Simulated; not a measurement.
# Run, GaCuTe2

input.yaml

```yaml
crystal:
  lattice:
    - [0.0, 5.999619, 0.0]
    - [5.999619, 0.0, 0.0]
    - [2.999809, 2.999809, -5.925326]
  atoms:
    - { symbol: Te, position: [0.375, 0.375, 0.75] }
    - { symbol: Te, position: [0.625, 0.125, 0.25] }
    - { symbol: Te, position: [0.875, 0.875, 0.75] }
    - { symbol: Te, position: [0.125, 0.625, 0.25] }
    - { symbol: Cu, position: [0.0, 0.0, 0.0] }
    - { symbol: Cu, position: [0.75, 0.25, 0.5] }
    - { symbol: Ga, position: [0.5, 0.5, 0.0] }
    - { symbol: Ga, position: [0.25, 0.75, 0.5] }
  symmetry: { tolerance: 0.0003 }
kpoints:
  mp_grid: { grid: [5, 5, 5], shift: [0, 0, 0] }
  band_path:
    path:
      - [0.0, 0.0, 0.0]
      - [0.5, 0.5, 0.5]
      - [0.5, 0.5, 0.25]
      - [0.0, 0.5, 0.0]
      - [0.0, 0.0, 0.0]
      - [0.0, 0.0, -0.5]
      - [0.0, 0.3718458, -0.3140771]
    npoints: 8
magnetization:
  spin_polarized: false
scf:
  occupations: { method: gaussian, width: 0.0428 }
  lower_state_search: "off"
  max_iter: 200
hamiltonian:
  pseudopotentials: { kind: paw }
  xc: pbe
basis:
  ecutwfc: 420
  fft_grid_basis: typed
output:
  forces: true
  stress: true
  eigenvalues: true
  bader: true
  populations: true
  elf: true
  write_potential: true
  volumetric_format: npy
  dos:
    e_range: [-12, 8]
    de: 0.05
    projected: { site_lists: { Cu: [Cu], Ga: [Ga], Te: [Te] } }
checkpoint:
  read: saved_state
```

The saved state is an earlier solution for the same cell, perhaps on another mesh. 

Output (shortened):

```
SCF iter   1: F=—  Δρ=4.50e-4  dr2=2.90e-4
SCF iter   2: F=—  Δρ=2.70e-4  dr2=1.27e-4
SCF iter   3: F=—  Δρ=4.19e-4  dr2=2.33e-4  recentre
SCF iter   4: F=—  Δρ=4.47e-5  dr2=4.18e-6
SCF iter   5: F=—  Δρ=1.85e-5  dr2=5.13e-7
SCF iter   6: F=—  Δρ=6.56e-6  dr2=7.75e-8
SCF iter   7: F=-48738.2263 eV  Δρ=2.57e-6  dr2=1.27e-8
Free energy (F): -48738.2263 eV
Harris-Foulkes:  -48738.2263 eV  (|F-HF|=2.22e-8)
Internal energy: -48738.2263 eV  (E = F + TS)
E sigma→0 (E₀):  -48738.2263 eV
Fermi energy:    9.1400 eV
--- Stress (GPa, compression-positive) ---
        3.4857       0.0000       0.0000
        0.0000       3.4857       0.0000
        0.0000       0.0000       3.5102
  P = ⅓ Tr σ = 3.4939 GPa (34.939 kbar)
```

Origin: a known structure type with other elements, at an estimated volume, so it need not be a known compound.

Cost: the run behind this (8 atoms in its input) needed 2 min on one thread (processor not recorded). The program was a development build.
